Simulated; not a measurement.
Input

```yaml
crystal:
  lattice:
    - [4.3974208911, 0.0, 0.0]
    - [0.0, 4.3974208911, 0.0]
    - [0.0, 0.0, 4.3974208911]
  atoms:
    - { symbol: Co, position: [0.0, 0.0, 0.0] }
    - { symbol: Co, position: [0.5, 0.5, 0.5] }
    - { symbol: Co, position: [0.25, 1.0, 0.5] }
    - { symbol: Co, position: [0.75, 0.0, 0.5] }
    - { symbol: Co, position: [0.5, 0.25, 0.0] }
    - { symbol: Co, position: [0.5, 0.75, 1.0] }
    - { symbol: Co, position: [1.0, 0.5, 0.25] }
    - { symbol: Co, position: [1.0, 0.5, 0.75] }
hamiltonian:
  xc: pbe
  pseudopotentials:
    kind: paw
    paw:
      Co: "pseudopotentials/Co.paw"
basis:
  ecutwfc: 420
  fft_grid_basis: typed
kpoints:
  mp_grid: { grid: [8, 8, 8], shift: [0, 0, 0] }
magnetization:
  spin_polarized: false
scf:
  occupations: { method: fermi_dirac, width: 0.1 }
```

and its output:

```
Engine: dft, x86_64-unknown-linux-gnu
Pseudopotentials: kind: paw
Pseudopotential: Co, paw, valence charge 17, recommended cutoff 420 eV (normal) 
Functional definition: PBE
  parameter kappa = 0.804
  parameter beta = 0.06672455060314922
  exchange = pbe_x(kappa = kappa, mu = beta*pi^2/3)
  correlation = pbe_c(beta = beta)
Crystal: 8 atoms, lattice volume = 85.034 Å³
Basis set: ecut = 420 eV, 1647 PW (Γ)
Bands: 82, of which v1, the nominal top of the filled ones, is band 68 counted from 1 (67 counted from 0)
Symmetry: 48 space group operations
Space group: Pm-3n (ITA 223), of the structure as read, at distance tolerance 4.4e-5 Å
k-points: 35 of 512
Non-local potential: Co, projectors of the file, l = 0: 3, l = 1: 2, l = 2: 3, l = 3: 1
PAW form: soft (Blöchl's): semilocal exchange-correlation on the pseudo side does not see the compensation charge
PAW one-centre angular grid: Co, 590 points (default); XC on 64 Gauss nodes
Initial density: superposition of atomic densities (neutral atoms: chi_scale 0, normalization atom), corrected by the library's trained network
Initial wavefunctions: pseudopotential atomic-orbital guess
Functional: x = pbe(κ = 0.804, μ = 0.2195149727645171), c = pbe(β = 0.06672455060314922)
SCF iter   1: F=—  HF=-41006.414446 eV  |F-HF|=—  |Δ(HF+E_count)|=         —  Δρ=1.25e-2  dr2=5.55e-2  ethr=1.77e-3  ⟨swp⟩=4.6  Hψ=8101  notcnv=0  defer=17
SCF iter   2: F=—  HF=-41006.409419 eV  |F-HF|=—  |Δ(HF+E_count)|=   5.03e-3  Δρ=3.08e-3  dr2=4.18e-3  ethr=4.08e-5  ⟨swp⟩=2.2  Hψ=4718  notcnv=0  defer=25
SCF iter   3: F=—  HF=-41006.409013 eV  |F-HF|=—  |Δ(HF+E_count)|=   4.06e-4  Δρ=1.40e-3  dr2=9.30e-4  ethr=3.07e-6  ⟨swp⟩=1.1  Hψ=2868  notcnv=0  defer=25
SCF iter   4: F=—  HF=-41006.408954 eV  |F-HF|=—  |Δ(HF+E_count)|=   5.91e-5  Δρ=2.31e-4  dr2=1.75e-5  ethr=6.84e-7  ⟨swp⟩=1.0  Hψ=2833  notcnv=0  defer=25
SCF iter   5: F=—  HF=-41006.408949 eV  |F-HF|=—  |Δ(HF+E_count)|=   5.50e-6  Δρ=4.87e-5  dr2=6.89e-7  ethr=1.28e-8  ⟨swp⟩=2.0  Hψ=5309  notcnv=0  defer=25
SCF iter   6: F=—  HF=-41006.408948 eV  |F-HF|=—  |Δ(HF+E_count)|=   3.06e-7  Δρ=2.55e-5  dr2=4.55e-7  ethr=7.35e-11  ⟨swp⟩=3.1  Hψ=7991  notcnv=0
SCF iter   7: F=—  HF=-41006.408948 eV  |F-HF|=—  |Δ(HF+E_count)|=   8.75e-9  Δρ=1.78e-5  dr2=2.60e-7  ethr=3.34e-10  ⟨swp⟩=2.1  Hψ=4182  notcnv=0  defer=23
SCF iter   8: F=-41006.408948 eV  HF=-41006.408948 eV  |F-HF|=2.32e-8  |Δ(HF+E_count)|=   4.39e-9  Δρ=7.23e-6  dr2=2.71e-8  ethr=7.35e-11  ⟨swp⟩=1.0  Hψ=5843  notcnv=0
SCF 1 converged in 8 iterations: F = -41006.408948 eV  dr2 = 2.71e-8
SCF converged after 8 iterations
Free energy (F): -41006.408948 eV
Harris-Foulkes:  -41006.408948 eV  (|F-HF|=2.32e-8)
Internal energy: -41005.586922 eV  (E = F + TS)
E sigma→0 (E₀):  -41005.997935 eV
Entropy (-TS):   -0.822027 eV (-102.753 meV/atom)
Fermi energy:    19.100517 eV
--- Per-component energies (eV) ---
  E_band       = -1889.713843
  E_kinetic    = 3639.933868
  E_local      = -22526.289942  (includes V_loc(G=0)·N_el)
  E_nonlocal   = 3632.864696
  E_hartree    = 9459.334489
  E_xc         = -1274.089505
  E_vxc        = -1644.360070  (∫ρ·V_xc dr)
  E_paw        = -12120.378187  (= ΣΔE_a)
  E_vpaw       = -3910.542618  (= ΣTr[D̂ρ^β])
  E_aug_tail   = 0.000595  (compensation charges beyond the density's cutoff)
  E_ewald      = -21816.962936
  E_smearing   = -0.822027  (= −TS)
  E_closure    = 0.000000  (closes the sum)
  Σ components = -41006.408948   (vs F -41006.408948, Δ=0.00e0)
```

Timing: the run behind this (8 atoms in its input) took 11 s (wall time) on 2 threads (processor not recorded). The program was a development build.
